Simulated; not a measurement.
All numbers below come from an electronic-structure code, DFT PBE, scalar-relativistic, plane waves, PAW. Cutoff 420 eV, Γ-centred meshes of about 0.25 Å⁻¹ or finer for metals and 0.3 Å⁻¹ for insulators (2π included), Gaussian smearing. No spin polarisation.

Relaxed structures of Al₃Ru₂, with energies over the first row. Coordination counts all near atoms (those within 1.25 times the shortest distance at each site; a plus sign parts nearer from farther groups; a slash parts the counts of unlike sites).

| # | form | sites | V (Å³/atom) | coordination | ΔE (meV/atom) |
| --- | --- | --- | --- | --- | --- |
| 1 | P4/m | Al 4j, 1a, 1d; Ru 4k | 13.9 | Al 12/14, Ru 14 | 0 |
| 2 | P4/mbm | Al 2a, 4h; Ru 4g | 15.1 | Al 7+4/4+8, Ru 9 | 132 |

A further structure, relaxed alike:

```
Al Ru
1.0
    -1.55010    1.55010    7.18451
     1.55010   -1.55010    7.18451
     1.55010    1.55010   -7.18451
Al Ru
3 2
Direct
  0.19401 0.19401 0.00000
  0.80599 0.80599 0.00000
  0.00000 0.00000 0.00000
  0.60586 0.60586 0.00000
  0.39414 0.39414 0.00000
```

Q: Where does it fall in the ranking, and at what energy?

A: It is the lowest, 55 meV/atom below row 1, with space group I4/mmm (No. 139) and 13.8 Å³/atom. Counting all near atoms, this cell has Al 10+4/14, Ru 14 and row 1 has Al 12/14, Ru 14. Around Al on a site of symmetry 4mm lie 4 Ru at 2.53 Å, 5 Al at 2.72–2.79 Å, 1 Ru at 2.88 Å and 4 Al at 3.10 Å; Al on a site of symmetry 4/mmm is surrounded by 8 Ru at 2.67 Å, 2 Al at 2.79 Å and 4 Al at 3.10 Å; Ru is surrounded by 8 Al at 2.53–2.67 Å, 1 Al at 2.88 Å and 5 Ru at 3.04–3.10 Å.

Trial moments fell under 0.15 μB along the way in I4/mmm, P4/m and P4/mbm; another start might hold them. With atoms moved at random, row 1 and the further cell came back. Row 2 had no clear such test and can be a saddle point. Some structure types and database cells were kept out of the candidates from the start, so a known form may be missing.

Wall-clock times, where recorded: PBE single point (3 runs, 5 to 10 atoms), 19 to 46 s each on one thread; PBE cell relaxation (3 runs, 5 to 10 atoms), 99 s to 2.5 min each on one thread; PBE phonon run, 7.5 min on 3 threads. They ran on Intel Xeon Platinum 8488C (Sapphire Rapids). Launch command of the longest: `dft run input.yaml --threads 3 --pin off --max-ram 7680MiB --backend cpu --events-out ev --progress --plain --runs-dir out`. The times give a sense of scale, and aren't a controlled comparison. The hosts were shared with other jobs. The program was a development build.
